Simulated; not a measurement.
Theory: DFT PBE, scalar-relativistic, plane waves, PAW. All cells share a 420 eV cutoff and Γ-centred k meshes spaced about 0.3 Å⁻¹ or finer (0.25 for metals, 2π included). No spin polarisation in the final relaxations.

All energies are static (0 K, no zero-point motion). All come from trial cells, and lower structures may exist.

Question: Which of these relaxed structures of Nb2MoN3 is the lowest in energy?
A.

```xyz
6
Lattice="5.0835 0.0000 0.0000 -2.5417 4.4024 0.0000 0.0000 0.0000 2.8622" Properties=species:S:1:pos:R:3 pbc="T T T"
Nb    0.0000    2.9349    0.0000
Nb    2.5417    1.4675    0.0000
Mo    0.0000    0.0000    0.0000
N     1.6898    0.0000    1.4311
N     1.6968    2.9390    1.4311
N    -0.8449    1.4634    1.4311
```

B.

```xyz
12
Lattice="2.9157 0.0000 0.0000 -1.4579 2.5251 0.0000 0.0000 0.0000 17.2620" Properties=species:S:1:pos:R:3 pbc="T T T"
Nb    0.0000    1.6834    7.2111
Nb    1.4579    0.8417   10.0510
Nb    0.0000    1.6834    1.4199
Nb    1.4579    0.8417   15.8421
Mo    0.0000    1.6834    4.3155
Mo    1.4579    0.8417   12.9465
N     0.0000    0.0000    8.6310
N     1.4579    0.8417    5.6635
N     1.4579    0.8417    2.9675
N     0.0000    0.0000    0.0000
N     0.0000    1.6834   11.5985
N     0.0000    1.6834   14.2946
```

C.

```xyz
6
Lattice="2.9391 0.0000 0.0000 -1.4696 2.5453 0.0000 0.0000 0.0000 8.5749" Properties=species:S:1:pos:R:3 pbc="T T T"
Nb    0.0000    0.0000    5.7334
Nb    0.0000    0.0000    2.8415
Mo    0.0000    0.0000    0.0000
N     0.0000    1.6969    7.1816
N     0.0000    1.6969    1.3934
N     0.0000    1.6969    4.2875
```

Answer: A. It has Nb and Mo ordered on tungsten carbide sites, space group P-62m (No. 189); the next, C, with Nb and Mo ordered on tungsten carbide sites, space group P-6m2 (No. 187), lies 28 meV/atom higher. Counting N atoms around Mo and Nb (those within 1.25 times the shortest such distance or 1.15 times the sum of covalent radii, 1.27 where that leaves under three), the lowest and the next both have Nb 6, Mo 6.

With atoms moved at random, P-62m came back. Without a clear test, and held by symmetry: P-6m2 and P6_3/mmc. Some structure types and database cells were kept out of the candidates from the start, so a known form may be missing.

Run times: 6 of the runs behind this (PBE cell relaxation; inputs of 6 to 12 atoms) took 21 s to 2.2 min of wall time each (median 31 s), on one thread of Intel Xeon Platinum 8488C (Sapphire Rapids). Launch command: `dft run input.yaml --threads 1 --pin off --max-ram 2560MiB --backend cpu --events-out ev --progress --plain --runs-dir out`. The hosts were shared, and the program was a development build.
